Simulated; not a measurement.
# The perfect (6,0) SiC nanotube

What gap, if any, does the (6,0) SiC nanotube have, and how does it change under strain?

Calculated with an electronic-structure code; DFT PBE, plane waves, PAW; relaxation of a wire's period, in the first sound run; inputs show where later runs differ.

## (1) Starting point

The cell holds 24 atoms: 12 Si and 12 C. Its edges and angles: a = 12.721 Å, b = 12.721 Å, c = 5.370 Å, α = 90.0°, β = 90.0°, γ = 90.0°. Vacuum lies along a and b. The structure's axis is c.

## (2) Relaxation of atoms and period

Band widths follow the bond lengths, so the wire is relaxed first. The atoms and the third cell vector are free; the box across stays fixed as vacuum. A Fermi-Dirac smearing is set since the result may be a metal. The pressure printed is a third of the stress's trace over the whole box, vacuum included; only the stress along the axis is relaxed.

input.yaml reads:

```yaml
crystal:
  lattice:
    - [12.721, 0.0, 0.0]
    - [0.0, 12.721, 0.0]
    - [0.0, 0.0, 5.37]
  atoms:
    - { symbol: Si, position: [0.732746823, 0.500010704, 0.0] }
    - { symbol: C, position: [0.267274585, 0.500010704, 0.333333333] }
    - { symbol: C, position: [0.383642645, 0.701566096, 0.333333333] }
    - { symbol: C, position: [0.383642645, 0.298455313, 0.333333333] }
    - { symbol: C, position: [0.616378764, 0.701566096, 0.333333333] }
    - { symbol: C, position: [0.616378764, 0.298455313, 0.333333333] }
    - { symbol: C, position: [0.732746823, 0.500010704, 0.333333333] }
    - { symbol: Si, position: [0.298455313, 0.616378764, 0.5] }
    - { symbol: Si, position: [0.298455313, 0.383642645, 0.5] }
    - { symbol: Si, position: [0.500010704, 0.732746823, 0.5] }
    - { symbol: Si, position: [0.500010704, 0.267274585, 0.5] }
    - { symbol: Si, position: [0.701566096, 0.616378764, 0.5] }
    - { symbol: Si, position: [0.701566096, 0.383642645, 0.5] }
    - { symbol: C, position: [0.298455313, 0.616378764, 0.833333333] }
    - { symbol: C, position: [0.298455313, 0.383642645, 0.833333333] }
    - { symbol: C, position: [0.500010704, 0.732746823, 0.833333333] }
    - { symbol: C, position: [0.500010704, 0.267274585, 0.833333333] }
    - { symbol: C, position: [0.701566096, 0.616378764, 0.833333333] }
    - { symbol: C, position: [0.701566096, 0.383642645, 0.833333333] }
    - { symbol: Si, position: [0.267274585, 0.500010704, 0.0] }
    - { symbol: Si, position: [0.383642645, 0.701566096, 0.0] }
    - { symbol: Si, position: [0.383642645, 0.298455313, 0.0] }
    - { symbol: Si, position: [0.616378764, 0.701566096, 0.0] }
    - { symbol: Si, position: [0.616378764, 0.298455313, 0.0] }
kpoints:
  mp_grid: { grid: [1, 1, 15] }
scf:
  occupations: { method: fermi_dirac, width: 0.05 }
hamiltonian:
  xc: pbe
relax:
  cell: { fix: [a, b, alpha, beta, gamma] }
  max_steps: 45
  f_tol: 0.03
```

Started as:

```sh
$ dft run input.yaml --threads 4 --pin off --max-ram 16384MiB --backend cpu --events-out ev --progress --plain --runs-dir out
```

Numbers of over 12 decimals in the logs are rounded to 6 here.

What it wrote:

```text
Engine: dft, aarch64-unknown-linux-gnu
Pseudopotentials: kind: paw
Pseudopotential: Si, paw, valence charge 4, recommended cutoff 420 eV (normal), Si.paw
Pseudopotential: C, paw, valence charge 4, recommended cutoff 420 eV (normal), C.paw
Functional definition: PBE
  parameter kappa = 0.804
  parameter beta = 0.066725
  exchange = pbe_x(kappa = kappa, mu = beta*pi^2/3)
  correlation = pbe_c(beta = beta)
Crystal: 24 atoms, lattice volume = 868.994 Å³
Basis set: ecut = 420 eV, 16937 PW (Γ), exchange–correlation on 180×180×72 points (8 copies of the dense FFT grid, shifted against one another)
Bands: 72, of which v1, the nominal top of the filled ones, is band 48 counted from 1 (47 counted from 0)
Symmetry: 8 space group operations
Space group: P42mc (ITA 105), of the structure as read, at distance tolerance 9.5e-5 Å
k-points: 8 of 15 (time reversal used)
Non-local potential: Si, projectors of the file, l = 0: 2, l = 1: 2, l = 2: 2
Non-local potential: C, projectors of the file, l = 0: 2, l = 1: 2, l = 2: 1
PAW form: soft (Blöchl's): semilocal exchange-correlation on the pseudo side does not see the compensation charge
PAW one-centre angular grid: Si, 110 points (default); XC on 64 Gauss nodes
PAW one-centre angular grid: C, 110 points (default); XC on 64 Gauss nodes
Initial density: superposition of atomic densities (neutral atoms: chi_scale 0, normalization atom), corrected by the library's trained network
Initial wavefunctions: pseudopotential atomic-orbital guess
Functional: x = pbe(κ = 0.804, μ = 0.219515), c = pbe(β = 0.066725)
SCF iter   1: F=—  HF=-10628.758286 eV  |F-HF|=—  |Δ(HF+E_count)|=         —  Δρ=2.64e-3  dr2=4.94e-2  ethr=1.77e-3  ⟨swp⟩=10.5  Hψ=3815  notcnv=0  defer=60
preconditioner: auto → Resta (q_TF=auto, 1.890 Å⁻¹)  ε∞=2.6  [insulator: Δε(μ)=0.581 eV  Ē_g=9.770 eV  σ=0.050 eV  W_gap=0.99  n_scr=102 (ndim 8)  ℏωp=12.3 eV  f_vac=0.518  D(μ)=0.04/eV (n_scr^D=0)  ε∞_Penn≈2.6  vacuum switching on, ρ_ref=6.9e-3 e/Å³]
SCF iter   2: F=—  HF=-10628.768027 eV  |F-HF|=—  |Δ(HF+E_count)|=   9.74e-3  Δρ=1.37e-3  dr2=1.38e-2  ethr=5.15e-5  ⟨swp⟩=2.1  Hψ=1034  notcnv=0  defer=132
SCF iter   3: F=—  HF=-10628.775700 eV  |F-HF|=—  |Δ(HF+E_count)|=   7.67e-3  Δρ=3.17e-4  dr2=2.29e-3  ethr=1.43e-5  ⟨swp⟩=2.1  Hψ=859  notcnv=0  defer=132
SCF iter   4: F=—  HF=-10628.775363 eV  |F-HF|=—  |Δ(HF+E_count)|=   3.37e-4  Δρ=9.60e-5  dr2=1.18e-4  ethr=2.38e-6  ⟨swp⟩=2.0  Hψ=692  notcnv=0  defer=132
SCF iter   5: F=—  HF=-10628.775397 eV  |F-HF|=—  |Δ(HF+E_count)|=   3.47e-5  Δρ=4.40e-5  dr2=2.63e-5  ethr=1.23e-7  ⟨swp⟩=2.0  Hψ=824  notcnv=0  defer=132
SCF iter   6: F=—  HF=-10628.776245 eV  |F-HF|=—  |Δ(HF+E_count)|=   8.48e-4  Δρ=1.17e-5  dr2=1.26e-6  ethr=2.74e-8  ⟨swp⟩=2.0  Hψ=802  notcnv=0  defer=132
SCF iter   7: F=—  HF=-10628.776246 eV  |F-HF|=—  |Δ(HF+E_count)|=   6.49e-7  Δρ=6.79e-6  dr2=6.06e-7  ethr=1.31e-9  ⟨swp⟩=2.0  Hψ=822  notcnv=0  defer=132
SCF iter   8: F=-10628.776246 eV  HF=-10628.776246 eV  |F-HF|=5.96e-9  |Δ(HF+E_count)|=   8.79e-8  Δρ=1.95e-6  dr2=3.85e-8  ethr=1.04e-10  ⟨swp⟩=3.5  Hψ=2164  notcnv=0
SCF 1 converged in 8 iterations: F = -10628.776246 eV  dr2 = 3.85e-8
  greatest PAW one-centre occupation: 0.655 electrons in one spin orbital (limit 2), on the C atom at site 5 (counted from 0), in its partial waves of l = 0
relax step   1: F+E_penalty+E_count = -10628.77624584 eV  Δ(F+E_penalty+E_count) = +0.000e0 eV  max|allowed force component| = 1.045e0 eV/Å  Δτ_max = 0.0000 Å  P = +1.343 GPa  Ω = 868.994 Å³  fix = [a, b, alpha, beta, gamma]  reactions: a +2.031, b +2.031 GPa  (8 SCF iters, dr2 threshold 1.00e-7 eV, accepted)
Crystal: 24 atoms, lattice volume = 864.085 Å³
Basis set: ecut = 420 eV, 16873 PW (Γ), exchange–correlation on 180×180×72 points (8 copies of the dense FFT grid, shifted against one another)
Initial density: handed on by an earlier stage of this run
Initial wavefunctions: those handed on with the density
iter 1 solved again at ethr=1.97e-3 eV; its pass at ethr=3.10e-3 eV (dr2=1.89e0 eV) is discarded
SCF iter   1: F=—  HF=-10630.101798 eV  |F-HF|=—  |Δ(HF+E_count)|=         —  Δρ=1.02e-2  dr2=1.90e0  ethr=1.97e-3  ⟨swp⟩=5.8  Hψ=2893  notcnv=0  defer=3
preconditioner: auto → Resta (q_TF=auto, 1.892 Å⁻¹)  ε∞=2.6  [insulator: Δε(μ)=0.754 eV  Ē_g=9.809 eV  σ=0.050 eV  W_gap=1.00  n_scr=94 (ndim 8)  ℏωp=12.4 eV  f_vac=0.510  D(μ)=0.01/eV (n_scr^D=0)  ε∞_Penn≈2.6  vacuum switching on, ρ_ref=7.0e-3 e/Å³]
SCF iter   2: F=—  HF=-10629.599614 eV  |F-HF|=—  |Δ(HF+E_count)|=   5.02e-1  Δρ=3.18e-3  dr2=4.90e-2  ethr=1.97e-3  ⟨swp⟩=3.6  Hψ=1109  notcnv=0  defer=44
SCF iter   3: F=—  HF=-10629.587452 eV  |F-HF|=—  |Δ(HF+E_count)|=   1.22e-2  Δρ=1.20e-3  dr2=7.13e-3  ethr=5.11e-5  ⟨swp⟩=2.0  Hψ=981  notcnv=0  defer=72
SCF iter   4: F=—  HF=-10629.586930 eV  |F-HF|=—  |Δ(HF+E_count)|=   5.23e-4  Δρ=3.42e-4  dr2=9.57e-4  ethr=7.42e-6  ⟨swp⟩=2.1  Hψ=836  notcnv=0  defer=72
SCF iter   5: F=—  HF=-10629.587678 eV  |F-HF|=—  |Δ(HF+E_count)|=   7.48e-4  Δρ=8.82e-5  dr2=4.80e-5  ethr=9.97e-7  ⟨swp⟩=2.0  Hψ=864  notcnv=0  defer=72
SCF iter   6: F=—  HF=-10629.587701 eV  |F-HF|=—  |Δ(HF+E_count)|=   2.31e-5  Δρ=1.51e-5  dr2=3.49e-6  ethr=5.00e-8  ⟨swp⟩=2.4  Hψ=811  notcnv=0  defer=72
SCF iter   7: F=-10629.587701 eV  HF=-10629.587701 eV  |F-HF|=7.47e-8  |Δ(HF+E_count)|=   3.43e-8  Δρ=2.99e-6  dr2=8.61e-8  ethr=2.50e-9  ⟨swp⟩=5.0  Hψ=1814  notcnv=0
SCF 2 converged in 7 iterations: F = -10629.587701 eV  dr2 = 8.61e-8
  greatest PAW one-centre occupation: 0.652 electrons in one spin orbital (limit 2), on the C atom at site 16 (counted from 0), in its partial waves of l = 0
relax step   2: F+E_penalty+E_count = -10629.58770132 eV  Δ(F+E_penalty+E_count) = -8.115e-1 eV  max|allowed force component| = 2.016e-1 eV/Å  Δτ_max = 0.1022 Å  P = +0.245 GPa  Ω = 864.085 Å³  energy of the carried Pulay correction = +2.353e-3 eV  fix = [a, b, alpha, beta, gamma]  reactions: a +0.543, b +0.543 GPa  (7 SCF iters, dr2 threshold 2.40e-6 eV, accepted)
Crystal: 24 atoms, lattice volume = 860.863 Å³
Basis set: ecut = 420 eV, 16849 PW (Γ), exchange–correlation on 180×180×72 points (8 copies of the dense FFT grid, shifted against one another)
iter 1 solved again at ethr=1.30e-4 eV; its pass at ethr=3.10e-3 eV (dr2=1.25e-1 eV) is discarded
SCF iter   1: F=—  HF=-10629.659921 eV  |F-HF|=—  |Δ(HF+E_count)|=         —  Δρ=2.87e-3  dr2=1.38e-1  ethr=1.30e-4  ⟨swp⟩=4.9  Hψ=2436  notcnv=0
preconditioner: auto → Resta (q_TF=auto, 1.893 Å⁻¹)  ε∞=2.6  [insulator: Δε(μ)=0.734 eV  Ē_g=9.846 eV  σ=0.050 eV  W_gap=1.00  n_scr=94 (ndim 8)  ℏωp=12.4 eV  f_vac=0.509  D(μ)=0.01/eV (n_scr^D=0)  ε∞_Penn≈2.6  vacuum switching on, ρ_ref=7.0e-3 e/Å³]
SCF iter   2: F=—  HF=-10629.623034 eV  |F-HF|=—  |Δ(HF+E_count)|=   3.69e-2  Δρ=9.53e-4  dr2=5.17e-3  ethr=1.30e-4  ⟨swp⟩=3.4  Hψ=1082  notcnv=0  defer=32
SCF iter   3: F=—  HF=-10629.621789 eV  |F-HF|=—  |Δ(HF+E_count)|=   1.25e-3  Δρ=3.56e-4  dr2=8.44e-4  ethr=5.39e-6  ⟨swp⟩=2.1  Hψ=922  notcnv=0  defer=32
SCF iter   4: F=—  HF=-10629.622648 eV  |F-HF|=—  |Δ(HF+E_count)|=   8.59e-4  Δρ=1.12e-4  dr2=1.13e-4  ethr=8.79e-7  ⟨swp⟩=2.1  Hψ=867  notcnv=0  defer=32
SCF iter   5: F=—  HF=-10629.622635 eV  |F-HF|=—  |Δ(HF+E_count)|=   1.24e-5  Δρ=3.12e-5  dr2=7.48e-6  ethr=1.18e-7  ⟨swp⟩=2.1  Hψ=893  notcnv=0  defer=32
SCF iter   6: F=-10629.622639 eV  HF=-10629.622639 eV  |F-HF|=3.36e-8  |Δ(HF+E_count)|=   3.54e-6  Δρ=5.42e-6  dr2=2.86e-7  ethr=2.50e-9  ⟨swp⟩=5.0  Hψ=1938  notcnv=0
SCF 3 converged in 6 iterations: F = -10629.622639 eV  dr2 = 2.86e-7
relax step   3: F+E_penalty+E_count = -10629.62263874 eV  Δ(F+E_penalty+E_count) = -3.494e-2 eV  max|allowed force component| = 4.084e-2 eV/Å  Δτ_max = 0.0284 Å  P = +0.002 GPa  Ω = 860.863 Å³  energy of the carried Pulay correction = +3.904e-3 eV  fix = [a, b, alpha, beta, gamma]  reactions: a +0.000, b +0.000 GPa  (6 SCF iters, dr2 threshold 2.40e-6 eV, accepted)
[...]
relax step   4: F+E_penalty+E_count = -10629.62296321 eV  Δ(F+E_penalty+E_count) = -3.245e-4 eV  max|allowed force component| = 1.327e-2 eV/Å  Δτ_max = 0.0019 Å  P = -0.001 GPa  Ω = 861.246 Å³  energy of the carried Pulay correction = +3.719e-3 eV  fix = [a, b, alpha, beta, gamma]  reactions: a +0.005, b +0.005 GPa  (5 SCF iters, dr2 threshold 1.04e-7 eV, accepted)
Initial wavefunctions: pseudopotential atomic-orbital guess (no wavefunctions were taken with the density)
iter 1 solved again at ethr=6.49e-8 eV; its pass at ethr=3.10e-3 eV (dr2=6.23e-5 eV) is discarded
SCF iter   1: F=—  HF=-10629.618553 eV  |F-HF|=—  |Δ(HF+E_count)|=         —  Δρ=2.47e-5  dr2=8.67e-7  ethr=6.49e-8  ⟨swp⟩=6.8  Hψ=6304  notcnv=0
preconditioner: auto → Resta (q_TF=auto, 1.893 Å⁻¹)  ε∞=2.6  [insulator: Δε(μ)=0.723 eV  Ē_g=9.857 eV  σ=0.050 eV  W_gap=1.00  n_scr=94 (ndim 8)  ℏωp=12.4 eV  f_vac=0.510  D(μ)=0.01/eV (n_scr^D=0)  ε∞_Penn≈2.6  vacuum switching on, ρ_ref=7.0e-3 e/Å³]
SCF iter   2: F=—  HF=-10629.619482 eV  |F-HF|=—  |Δ(HF+E_count)|=   9.29e-4  Δρ=1.23e-5  dr2=1.88e-7  ethr=9.03e-10  ⟨swp⟩=3.0  Hψ=1094  notcnv=0
SCF iter   3: F=—  HF=-10629.619483 eV  |F-HF|=—  |Δ(HF+E_count)|=   5.57e-7  Δρ=4.93e-6  dr2=2.79e-8  ethr=1.96e-10  ⟨swp⟩=2.2  Hψ=954  notcnv=0
SCF iter   4: F=—  HF=-10629.619483 eV  |F-HF|=—  |Δ(HF+E_count)|=   1.10e-7  Δρ=2.92e-7  dr2=5.85e-10  ethr=2.91e-11  ⟨swp⟩=2.0  Hψ=944  notcnv=0
SCF iter   5: F=-10629.619483 eV  HF=-10629.619483 eV  |F-HF|=3.09e-11  |Δ(HF+E_count)|=  7.28e-11  Δρ=1.34e-7  dr2=1.11e-10  ethr=1.00e-12  ⟨swp⟩=5.0  Hψ=1956  notcnv=0
SCF 5 converged in 5 iterations: F = -10629.619483 eV  dr2 = 1.11e-10
relax step   5: F+E_penalty+E_count = -10629.61948278 eV  Δ(F+E_penalty+E_count) = +3.480e-3 eV  max|allowed force component| = 1.345e-2 eV/Å  Δτ_max = 0.0000 Å  P = -0.006 GPa  Ω = 861.246 Å³  fix = [a, b, alpha, beta, gamma]  reactions: a +0.002, b +0.002 GPa  stress off target by 2.26e-2 GPa on what of the cell is left free  SCF on the basis re-selected at this cell (its energy is not comparable with the rows above)  (5 SCF iters)
basis re-selected at this cell: Δ(F+E_penalty+E_count) = +3.480e-3 eV, ΔP = -0.005 GPa vs the last step (what re-selecting the basis moved, of the pressure what is left beyond the Pulay correction that the steps carried, after the strain that the cell walked since its last selection, with what the two solves' SCF thresholds leave and, on support functions, any second-order correction that the steps lacked; it is no m [...]
SCF converged after 5 iterations
Free energy (F): -10629.619483 eV
Harris-Foulkes:  -10629.619483 eV  (|F-HF|=3.09e-11)
Internal energy: -10629.619280 eV  (E = F + TS)
E sigma→0 (E₀):  -10629.619382 eV
Entropy (-TS):   -0.000202 eV (-0.008 meV/atom)
Fermi energy:    -0.425020 eV
--- Per-component energies (eV) ---
  E_band       = -629.953670
  E_kinetic    = 1577.018163
  E_local      = -12019.862305  (includes V_loc(G=0)·N_el)
  E_nonlocal   = 630.451711
  E_hartree    = 5283.849961
  E_xc         = -1240.907929
  E_vxc        = -1276.909413  (∫ρ·V_xc dr)
  E_paw        = -7343.295449  (= ΣΔE_a)
  E_vpaw       = -108.352112  (= ΣTr[D̂ρ^β])
  E_aug_tail   = 0.000176  (compensation charges beyond the density's cutoff)
  E_ewald      = 2483.126392
  E_smearing   = -0.000202  (= −TS)
  E_closure    = -0.000000  (closes the sum)
  Σ components = -10629.619483   (vs F -10629.619483, Δ=0.00e0)
--- Forces (eV/Å), atoms counted from 1 ---
  atom   1  Si     0.00489555     0.00000000     0.01199690
  atom   2  C      0.00063177    -0.00000000    -0.01143705
  atom   3  C     -0.00001017    -0.00002942    -0.01344750
  atom   4  C     -0.00001017     0.00002942    -0.01344750
  atom   5  C      0.00001017    -0.00002942    -0.01344750
  atom   6  C      0.00001017     0.00002942    -0.01344750
  atom   7  C     -0.00063177    -0.00000000    -0.01143705
  atom   8  Si    -0.00077940    -0.00040883     0.01316790
  atom   9  Si    -0.00077940     0.00040883     0.01316790
  atom  10  Si    -0.00000000     0.00489555     0.01199690
  atom  11  Si    -0.00000000    -0.00489555     0.01199690
  atom  12  Si     0.00077940    -0.00040883     0.01316790
  atom  13  Si     0.00077940     0.00040883     0.01316790
  atom  14  C      0.00002942     0.00001017    -0.01344750
  atom  15  C      0.00002942    -0.00001017    -0.01344750
  atom  16  C      0.00000000    -0.00063177    -0.01143705
  atom  17  C      0.00000000     0.00063177    -0.01143705
  atom  18  C     -0.00002942     0.00001017    -0.01344750
  atom  19  C     -0.00002942    -0.00001017    -0.01344750
  atom  20  Si    -0.00489555     0.00000000     0.01199690
  atom  21  Si     0.00040883     0.00077940     0.01316790
  atom  22  Si     0.00040883    -0.00077940     0.01316790
  atom  23  Si    -0.00040883     0.00077940     0.01316790
  atom  24  Si    -0.00040883    -0.00077940     0.01316790
  max |Σ_I F_I| component: 2.61e-6 eV/Å
--- Stress (GPa, compression-positive) ---
        0.002400       0.000000       0.000000
        0.000000       0.002400      -0.000000
        0.000000      -0.000000      -0.022621
  P = ⅓ Tr σ = -0.0059 GPa (-0.059 kbar)
--- Relaxed structure (4 steps of the walk, 4 accepted, 1 SCFs on fresh bases) ---
  F+E_penalty+E_count = -10629.61948278 eV   max|allowed force component| = 1.345e-2 eV/Å   (the final SCF, on the basis selected at the relaxed cell)
  cell:  # Å, volume = 861.2463 Å³
    - [12.721, 0, 0]
    - [0, 12.721, 0]
    - [0, 0, 5.322123]
  atoms:
    - { symbol: Si, position: [0.731570, 0.500011, -0.000713857] }
    - { symbol: C, position: [0.257233, 0.500011, 0.334039] }
    - { symbol: C, position: [0.378577, 0.710333, 0.334054] }
    - { symbol: C, position: [0.378577, 0.289689, 0.334054] }
    - { symbol: C, position: [0.621444, 0.710333, 0.334054] }
    - { symbol: C, position: [0.621444, 0.289689, 0.334054] }
    - { symbol: C, position: [0.742788, 0.500011, 0.334039] }
    - { symbol: Si, position: [0.299386, 0.615851, 0.499284] }
    - { symbol: Si, position: [0.299386, 0.384170, 0.499284] }
    - { symbol: Si, position: [0.500011, 0.731570, 0.499286] }
    - { symbol: Si, position: [0.500011, 0.268452, 0.499286] }
    - { symbol: Si, position: [0.700636, 0.615851, 0.499284] }
    - { symbol: Si, position: [0.700636, 0.384170, 0.499284] }
    - { symbol: C, position: [0.289689, 0.621444, 0.834054] }
    - { symbol: C, position: [0.289689, 0.378577, 0.834054] }
    - { symbol: C, position: [0.500011, 0.742788, 0.834039] }
    - { symbol: C, position: [0.500011, 0.257233, 0.834039] }
    - { symbol: C, position: [0.710333, 0.621444, 0.834054] }
    - { symbol: C, position: [0.710333, 0.378577, 0.834054] }
    - { symbol: Si, position: [0.268452, 0.500011, -0.000713857] }
    - { symbol: Si, position: [0.384170, 0.700636, -0.0007164] }
    - { symbol: Si, position: [0.384170, 0.299386, -0.0007164] }
    - { symbol: Si, position: [0.615851, 0.700636, -0.0007164] }
    - { symbol: Si, position: [0.615851, 0.299386, -0.0007164] }
```

Wall time 63 s (4 threads of Arm Neoverse V1, shared host); peak memory 1.6 GiB.

Relaxation path:

```
step  energy less that of the first step (eV)  largest force component (eV/Å)  pressure (GPa)  volume (Å³)
   1                                   0.0000                          1.0449            1.34       868.99
   2                                  -0.8115                          0.2016            0.24       864.08
   3                                  -0.8464                          0.0408            0.00       860.86
   4                                  -0.8467                          0.0133            0.00       861.25
  5*                                  -0.8432                          0.0134           -0.01       861.25
```

Relaxation steps marked * repeat the geometry before them on a plane-wave basis chosen anew for their cell, so energy and pressure can jump there.

The run keeps the 8 symmetry operations that it works with, so distortions that break them were not tested.

```
cell as run  before  after  change
      c (Å)   5.370  5.322  -0.9 %
```

The atoms that moved most (Å, along periodic axes as changes of fractional coordinates times the final cell, across vacuum about the mean position):

```
atom      dx      dy     dz  length
  C4  -0.064  -0.112  0.004   0.129
 C15  -0.112  -0.064  0.004   0.129
 C14  -0.112   0.064  0.004   0.129
  C6   0.064  -0.112  0.004   0.129
  C3  -0.064   0.112  0.004   0.129
 C19   0.112  -0.064  0.004   0.129
 C18   0.112   0.064  0.004   0.129
  C5   0.064   0.112  0.004   0.129
```

Numbers from this step:

```
energy at zero smearing    : -10629.6194 eV
cell length along the wire : 5.322 Å
```

The cell's length comes to 5.322 Å with spin left out.

[end of part 1 of 3]

[Logs are printed without paths, hosts, clocks, repeated set-up lines and the standing remarks that a program may print on its own settings, such as how far it seeks lower states.]

[Hosts, paths, dates, database ids (printed as entryN), source tags and the programs' standing remarks are cut or masked in the printed files.]
